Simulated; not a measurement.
Elements on the sites of an ideal fcc lattice, at a guessed lattice constant:

```
CELL_PARAMETERS angstrom
-5.34874 3.56583 1.78291
5.34874 3.56583 -1.78291
-1.78291 -3.56583 -5.34874
ATOMIC_POSITIONS crystal
Be 0.05000 0.35000 0.90000
Be 0.55000 0.85000 0.90000
Be 0.15000 0.05000 0.70000
Be 0.20000 0.40000 0.60000
Be 0.25000 0.75000 0.50000
Be 0.60000 0.20000 0.80000
Be 0.65000 0.55000 0.70000
Be 0.35000 0.45000 0.30000
Be 0.40000 0.80000 0.20000
Be 0.00000 0.00000 0.00000
Be 0.75000 0.25000 0.50000
Be 0.80000 0.60000 0.40000
Be 0.85000 0.95000 0.30000
Be 0.50000 0.50000 0.00000
Be 0.90000 0.30000 0.20000
Al 0.10000 0.70000 0.80000
Al 0.30000 0.10000 0.40000
Al 0.45000 0.15000 0.10000
Al 0.95000 0.65000 0.10000
Ca 0.70000 0.90000 0.60000
```

Cell and atoms were relaxed without symmetry on coarser meshes and computed once more. All numbers below come from an electronic-structure code, DFT PBEsol, scalar-relativistic, plane waves, PAW.

Cutoff 420 eV; k points 8×6×6 on the computed 20-atom cell (Γ-centred); Gaussian smearing, width 0.10 eV; no spin polarisation.

The relaxation ran on 3×3×2 (shifted) and then 4×5×4 k points with a smearing of 0.1 eV, from sites shaken by 0.02 Å.

Q: What does the relaxation give?

A: A volume of 11.10 Å³/atom and no gap on the mesh. It lies 0.12 eV/atom above the elements' standard states (static lattices, no corrections for gases). The atoms leave their sites by 0.87 Å (root mean square) and 1.51 Å at most, and the cell stretches by up to 25.6 % at fixed volume, so the lattice hasn't survived.

```yaml
crystal:
  lattice:
    - [-5.45833, 4.69962, 2.41848]
    - [5.03372, 3.49563, -1.28099]
    - [-1.28069, -4.84844, -5.34995]
  atoms:
    - { symbol: Be, position: [0.25843, 0.50230, 0.01008] }
    - { symbol: Be, position: [0.43159, 0.77683, 0.95977] }
    - { symbol: Be, position: [0.17115, 0.00290, 0.59742] }
    - { symbol: Be, position: [0.13386, 0.33325, 0.59018] }
    - { symbol: Be, position: [0.22157, 0.67037, 0.55145] }
    - { symbol: Be, position: [0.55790, 0.12236, 0.88306] }
    - { symbol: Be, position: [0.59871, 0.75289, 0.80627] }
    - { symbol: Be, position: [0.28835, 0.45077, 0.31457] }
    - { symbol: Be, position: [0.35283, 0.91561, 0.19136] }
    - { symbol: Be, position: [0.04244, 0.96627, 0.07825] }
    - { symbol: Be, position: [0.73725, 0.19749, 0.30820] }
    - { symbol: Be, position: [0.82549, 0.55475, 0.29571] }
    - { symbol: Be, position: [0.83938, 0.88801, 0.22411] }
    - { symbol: Be, position: [0.49661, 0.45796, 0.92798] }
    - { symbol: Be, position: [0.92185, 0.22071, 0.16968] }
    - { symbol: Al, position: [0.98138, 0.61862, 0.72153] }
    - { symbol: Al, position: [0.48327, 0.27736, 0.57331] }
    - { symbol: Al, position: [0.38602, 0.22308, 0.08854] }
    - { symbol: Al, position: [0.00954, 0.58910, 0.11734] }
    - { symbol: Ca, position: [0.75699, 0.95851, 0.59329] }
```

Cost: 2 runs of about 5.4 core-minutes in all (earlier runs that led there not counted), on Intel Xeon 6975P-C (Granite Rapids) (shared hosts).